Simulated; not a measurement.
Method: DFT PBE, scalar-relativistic, plane waves, PAW. Settings: cutoff 420 eV, Γ-centred meshes spaced at most about 0.3 Å⁻¹ (2π included), Gaussian smearing. No spin polarisation in the final relaxations.

These are static total energies at zero pressure. All come from trial cells, and lower structures may exist.

Question: These unrelaxed guesses for ScAl₃N₄ are each relaxed within their symmetry. Order them by the energy at which they end, lowest first.
A.

```xyz
8
Lattice="4.7393 0.0000 0.0000 0.0000 4.7393 0.0000 0.0000 0.0000 4.7393" Properties=species:S:1:pos:R:3 pbc="T T T"
Sc    2.3697    2.3697    2.3697
Al    2.3697    0.0000    0.0000
Al    0.0000    0.0000    2.3697
Al    0.0000    2.3697    0.0000
N     3.5545    1.1848    3.5545
N     3.5545    3.5545    1.1848
N     1.1848    1.1848    1.1848
N     1.1848    3.5545    3.5545
```

B.

```xyz
8
Lattice="3.3512 0.0000 0.0000 0.0000 3.3512 0.0000 0.0000 0.0000 9.4787" Properties=species:S:1:pos:R:3 pbc="T T T"
Sc    0.0000    0.0000    4.7393
Al    0.0000    0.0000    0.0000
Al    1.6756    1.6756    2.3697
Al    1.6756    1.6756    7.1090
N     1.6756    0.0000    1.1848
N     0.0000    1.6756    3.5545
N     1.6756    0.0000    5.9242
N     0.0000    1.6756    8.2938
```

C.

```xyz
8
Lattice="-2.3697 2.3697 4.7393 2.3697 -2.3697 4.7393 2.3697 2.3697 -4.7393" Properties=species:S:1:pos:R:3 pbc="T T T"
Sc    0.0000    0.0000    0.0000
Al    0.0000    0.0000    4.7393
Al    0.0000    2.3697    2.3697
Al    2.3697    0.0000    2.3697
N     0.0000    0.0000    7.1090
N     0.0000    0.0000    2.3697
N     0.0000    2.3697    0.0000
N     2.3697    0.0000    0.0000
```

D.

```xyz
8
Lattice="3.3512 0.0000 0.0000 0.0000 3.3512 0.0000 0.0000 0.0000 9.4787" Properties=species:S:1:pos:R:3 pbc="T T T"
Sc    1.6756    1.6756    4.7393
Al    0.0000    0.0000    7.1090
Al    1.6756    1.6756    0.0000
Al    0.0000    0.0000    2.3697
N     0.0000    0.0000    0.0000
N     1.6756    1.6756    2.3697
N     0.0000    0.0000    4.7393
N     1.6756    1.6756    7.1090
```

Answer: B (ends in P-4m2, 0 meV/atom), A (ends in P-43m, 19 meV/atom), D (ends in P4/mmm, 78 meV/atom), C (ends in I4/mmm, 94 meV/atom).

Cells relaxed within their symmetry can be saddle points. Some types were kept out of the candidates beforehand, so the set may lack a known form.

Time and hardware: 4 of the runs behind this (PBE cell relaxation; inputs of 8 atoms) needed 5.9 to 17 s of wall time each, on one thread of Intel Xeon 6975P-C (Granite Rapids). Launch command: `dft run input.yaml --threads 1 --pin off --max-ram 2560MiB --backend cpu --events-out ev --progress --plain --runs-dir out`. The hosts were shared with other jobs. The program was a development build.
